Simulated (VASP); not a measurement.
Runs of VASP 6.6.1 on NaCrO2. It takes space group R-3m (No. 166, trigonal). The conventional cell has a = 2.998 Å, b = 2.998 Å, c = 16.326 Å, α = 90.00°, β = 90.00°, γ = 120.00°. Around Na (site symmetry -3m) lie 6 O at 2.38 Å. Cr (site symmetry -3m) has 6 O at 2.04 Å as nearest neighbours. O (site symmetry 3m) is surrounded by 3 Cr at 2.04 Å. The cell was built by a generator and isn't the measured one.

```csv
level,gap on the mesh (eV),pressure (GPa),moment (μB),relaxed volume (Å³/atom)
PBE+TS,1.26,0.0,3.00,9.63
PBE+TS-HI,(b),0.0,3.00,10.29
PBE+D4,(a),-0.1,3.00,10.32
PBE+D3,1.41,0.0,3.00,10.23
PBE+D2,1.42,0.0,3.00,10.16
PBE,(c),0.0,3.00,10.52
PBE+D3(BJ),1.42,0.0,3.00,10.22
```

Alike in all rows: task relaxation of cell and atoms; potentials or basis VASP PAW PBE potentials, release 64 (Na_pv, Cr_pv, O); spin collinear, ferromagnetic start; cell relaxed; k mesh 7 × 7 × 7; cutoff (eV) 600; smearing fermi-dirac 0.05 eV.

Estimate the missing entries.

(a) 1.44; (b) 1.45; (c) 1.49.

Caveats: an odd mesh through Γ misses points on the zone boundary, where band edges often lie; a cell with one magnetic atom can't hold antiferromagnetic order, which such compounds often take.

Timing: 7 timed runs behind this (inputs of 4 atoms) took 12 to 29 min of wall time each (median 18 min), on one MPI rank of Intel Xeon 6975P-C (Granite Rapids). Among them: PBE cell relaxation, 12 min; PBE+D4 cell relaxation, 15 min; PBE+D3 cell relaxation, 18 min; PBE+D2 cell relaxation, 22 min. This isn't a like-for-like benchmark. The hosts were shared, so the times are rough.
